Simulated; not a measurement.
## BeS: the change of phonon entropy and phonon heat capacity with temperature

Harmonic vibrational free energy, entropy and heat capacity at constant volume, per atom, from the force constants of a q mesh, imaginary modes left out; plane waves with PAW datasets, Gamma-centred k mesh. The results are calculated, by an electronic-structure code.

Structure of every row (space group F-43m, No. 216):
```
cell vectors (Å)
   0.0000     2.4381     2.4381
   2.4381     0.0000     2.4381
   2.4381     2.4381     0.0000
atoms (fractions of the cell vectors)
Be  0.00000  0.00000  0.00000
S   0.75000  0.75000  0.75000
```

Settings of every row: functional PBE; dispersion none; spin none; wave cutoff 420 eV; k mesh 8x8x8; occupations fixed; smearing width 0 eV; pressure 0 GPa; phonon method linear response; q mesh 4x4x4.

Limits: phonon interpolation lacks quadrupole term; the cell comes from a prototype or a list of computed structures and needn't be the stable phase.

```csv
row,temperature (K),phonon entropy (kB/atom),phonon heat capacity (kB/atom),phonon free energy (meV/atom)
1,200,1.066,1.625,67.6
2,300,1.845,2.193,55
3,400,2.521,2.491,36.1
4,500,3.096,2.655,11.8
5,600,3.59,2.752,-17
6,700,4.019,2.814,-49.9
7,800,4.398,2.856,-86.1
8,900,?,?,?
9,1000,5.041,2.906,-167.7
```

Question: what phonon entropy and phonon heat capacity should row 8 give?

Worked fit of phonon entropy. Entropy rises as the heat capacity times the change of ln T, so take t = ln(T / 300 K). The shown rows have t = -0.4055, 0, 0.2877, 0.5108, 0.6931, 0.8473, 0.9808, 1.204. Least squares give phonon entropy = 1.8735 + 2.18811 × t + 0.383 × t² kB/atom; a straight line predicts inner rows, each left out in turn, worse (root mean square 0.084 against 0.022 kB/atom). The rows lie off it by 0.017, -0.028, -0.014, 0.005, 0.016, 0.017, 0.010, -0.022 (root mean square 0.017 kB/atom), a smooth pattern that one more power would take up: the form is only approximate. The slope at t = 0, 2.19 kB/atom, estimates the heat capacity at 300 K. The withheld row has t = 1.0986, so the fit gives 1.8735 + 2.18811 × (1.0986) + 0.383 × (1.0986)² = 4.740 kB/atom.

The calculation gave 4.736 kB/atom. The fit lies 0.004 kB/atom (0.1 % of the column's range) above it; its largest miss of a shown row is 0.028 kB/atom.

Worked fit of phonon heat capacity. At high temperature a harmonic heat capacity falls short of its limit by a term in 1/T², so take t = (100 K / T)². The shown rows have t = 0.25, 0.11111, 0.0625, 0.04, 0.02778, 0.02041, 0.01562, 0.01. Least squares give phonon heat capacity = 2.9845 − 8.5948 × t + 12.642 × t² kB/atom; a straight line predicts inner rows, each left out in turn, worse (root mean square 0.069 against 0.0099 kB/atom). The rows lie off it by -0.001, 0.007, -0.006, -0.006, -0.003, 0.000, 0.003, 0.006 (root mean square 0.0047 kB/atom), a smooth pattern that one more power would take up: the form is only approximate. The constant, 2.9845 kB/atom, is to be held against the harmonic limit of 3 k_B an atom. The withheld row has t = 0.01235, so the fit gives 2.9845 − 8.5948 × (0.01235) + 12.642 × (0.01235)² = 2.880 kB/atom.

The calculation gave 2.885 kB/atom. The fit lies 0.005 kB/atom (0.39 % of the column's range) below it; its largest miss of a shown row is 0.007 kB/atom.

The other values of row 8: phonon free energy -125.5 meV/atom.

Cost: the PBE phonon run behind this needed 44 s (wall time) on one thread of Intel Xeon 6975P-C (Granite Rapids), with a peak memory of 0.65 GiB. Command: `dft run input.yaml --threads 1 --pin off --max-ram 2048MiB --backend cpu --events-out ev --progress --plain --runs-dir out`. The host was shared with other jobs. The program was a development build.
